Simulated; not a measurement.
The calculation used DFT PBE, scalar-relativistic, plane waves, PAW. All cells share a 420 eV cutoff and Γ-centred k meshes spaced about 0.3 Å⁻¹ or finer (0.25 for metals, 2π included). No spin polarisation.

Temperature and zero-point effects are left out.

Two relaxed structures of Hf₂Br:

A.

```cif
data_structure
_symmetry_space_group_name_H-M 'P-3m1'
_symmetry_Int_Tables_number 164
_cell_length_a 3.3580
_cell_length_b 3.3580
_cell_length_c 15.8335
_cell_angle_alpha 90.000
_cell_angle_beta 90.000
_cell_angle_gamma 120.000
_cell_volume 154.62
loop_
_atom_site_label
_atom_site_type_symbol
_atom_site_symmetry_multiplicity
_atom_site_Wyckoff_symbol
_atom_site_fract_x
_atom_site_fract_y
_atom_site_fract_z
_atom_site_occupancy
Hf1 Hf 2 c 0.00000 0.00000 0.23433 1
Hf2 Hf 2 d 0.33333 0.66667 0.08384 1
Br1 Br 2 d 0.66667 0.33333 0.35786 1
```

B.

```cif
data_structure
_symmetry_space_group_name_H-M 'P-3m1'
_symmetry_Int_Tables_number 164
_cell_length_a 3.3439
_cell_length_b 3.3439
_cell_length_c 15.7819
_cell_angle_alpha 90.000
_cell_angle_beta 90.000
_cell_angle_gamma 120.000
_cell_volume 152.83
loop_
_atom_site_label
_atom_site_type_symbol
_atom_site_symmetry_multiplicity
_atom_site_Wyckoff_symbol
_atom_site_fract_x
_atom_site_fract_y
_atom_site_fract_z
_atom_site_occupancy
Hf1 Hf 2 d 0.66667 0.33333 0.23407 1
Hf2 Hf 2 d 0.33333 0.66667 0.08124 1
Br1 Br 2 d 0.33333 0.66667 0.35920 1
```

Question: Which would you expect to be lower, and how large is the difference?

Answer: A is lower, by 27 meV/atom. A has space group P-3m1 (No. 164), 25.8 Å³/atom and no gap on its mesh; B has space group P-3m1 (No. 164), 25.5 Å³/atom and no gap. Counting Br atoms around Hf (those within 1.25 times the shortest such distance or 1.15 times the sum of covalent radii; a plus sign parts nearer from farther groups; the shortest distance is added where it exceeds 1.18 times the sum of covalent radii; a slash parts the counts of unlike sites), A has Hf 3/3+3 from 4.8 Å and B has Hf 1 from 4.4 Å/3. Both come from trial cells of a structure search.

The k mesh leaves some 4 meV/atom of noise in the energy of each metallic cell. Weakly bound directions are ill-defined at this level, which has no dispersion term (P-3m1 at 25.8 Å³/atom, P-3m1 at 25.5 Å³/atom), and this can change margins and order among such cells. Spin–orbit coupling, which can matter for Hf, is left out. Cells relaxed within their symmetry can be saddle points.

Wall-clock times, where recorded: PBE cell relaxation (2 runs, 6 atoms), 6.2 to 6.6 min each on one thread; PBE phonon run, 31 min on 3 threads. They ran on Intel Xeon at 2.5 GHz (Skylake/Cascade Lake). Launch command of the longest: `dft run input.yaml --threads 3 --pin off --max-ram 7680MiB --backend cpu --events-out ev --progress --plain --runs-dir out`. Each time covers all that its run computed. The hosts were shared, and the program was a development build.
